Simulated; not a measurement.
## What DFT gives for HIO

```
I H O
1.0
     3.68392    0.00912    0.03114
     0.00912    3.66586   -0.03948
     0.07145   -0.09061    8.43871
I H O
2 2 2
Direct
  0.21210 0.20637 0.63554
  0.75719 0.72512 0.33373
  0.25972 0.28713 0.23728
  0.79611 0.73524 0.78291
  0.79233 0.26779 0.97309
  0.28330 0.73303 0.00770
```

Single point with PBEsol, no spin polarisation. Cutoff 420 eV, PAW datasets, 5×5×2 (shifted by 0, 0.5, 0.5 steps) k mesh, fermi-dirac filling (width 0.1 eV).

Task: Is it stable against the elements?

Result: 1.65 eV an atom against the elements' usual phases (free molecules for gases, crystals otherwise, with no correction for O₂ or N₂), so at this geometry it isn't bound against them. Relaxing would lower it.

Task: Metal or insulator?

Result: It is a metal, with about 8.8 states/eV a cell as the mean within 0.25 eV of the Fermi level, mostly O p (56 %) and I p (38 %).

Task: Is the cell too large or too small?

Result: The pressure is -10.6 GPa (compression positive), so with the atoms held at these fractions the cell would first shrink; the forces are large, so a full relaxation may end otherwise. The principal stresses -12.9, -11.2, -7.8 GPa differ, so its shape would change too.

Task: Which element gives electrons and which takes them?

Result: Bader charges in e: H +0.16 to +0.23, I +0.07 to +0.12, O -0.29. In the mean H gives up most and O takes most.

Origin: a known structure type with other elements, at an estimated volume, so it need not be a known compound. Caveats: many states at the Fermi level without spin polarisation, so a magnetic state may lie lower; the k mesh is coarse if the cell is a metal.

The run behind this (6 atoms in its input) needed 38 s on one thread (processor not recorded). The program was a development build.
